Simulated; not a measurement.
## Notes on PbAu

```
CELL_PARAMETERS angstrom
3.60996 0.05885 -0.00691
0.05885 3.90695 0.00058
-0.00691 0.00058 3.82561
ATOMIC_POSITIONS crystal
Pb 0.02715 0.04711 0.02054
Au 0.48806 0.59240 0.49063
```

Level: r2SCAN, no spin polarisation; 500 eV; 5×5×5 (shifted by 0, 0.5, 0 steps) mesh; gaussian occupations (width 0.0388 eV); the program, fixed geometry.

Task: What do density and ELF say about some of the short contacts?

Result: Pb–Au at 2.99 Å: least valence density 0.25 e/Å³ and ELF 0.26 there. Both are smooth PAW fields, read partly inside the augmentation spheres.

Task: What happens at the Fermi level?

Result: It is a metal, with about 0.89 states/eV a cell as the mean within 0.25 eV of the Fermi level, mostly Pb p (73 %).

Task: Is it stable against the elements?

Result: 0.06 eV an atom against the elements' usual phases (free molecules for gases, crystals otherwise, with no correction for O₂ or N₂), so at this geometry it isn't bound against them. Relaxing would lower it.

Task: Are the atoms at rest?

Result: Nearly at rest: the largest force is 0.042 eV/Å.

Task: What does the stress say?

Result: The pressure is -5.8 GPa (compression positive), so with the atoms held at these fractions the cell would first shrink. The principal stresses -7.7, -5.2, -4.4 GPa differ, so its shape would change too.

Origin: a known structure type with other elements, at an estimated volume, so it need not be a known compound. Caveats: the k mesh is coarse if the cell is a metal.

The run behind this (2 atoms in its input) took 27 s on one thread of Intel Xeon Platinum 8488C (Sapphire Rapids), with a peak memory of 0.53 GiB. Launch command: `dft run input.yaml --threads 1 --pin off --max-ram 2560MiB --backend cpu --events-out ev --progress --plain --runs-dir out`. The host was shared with other jobs. The program was a development build.
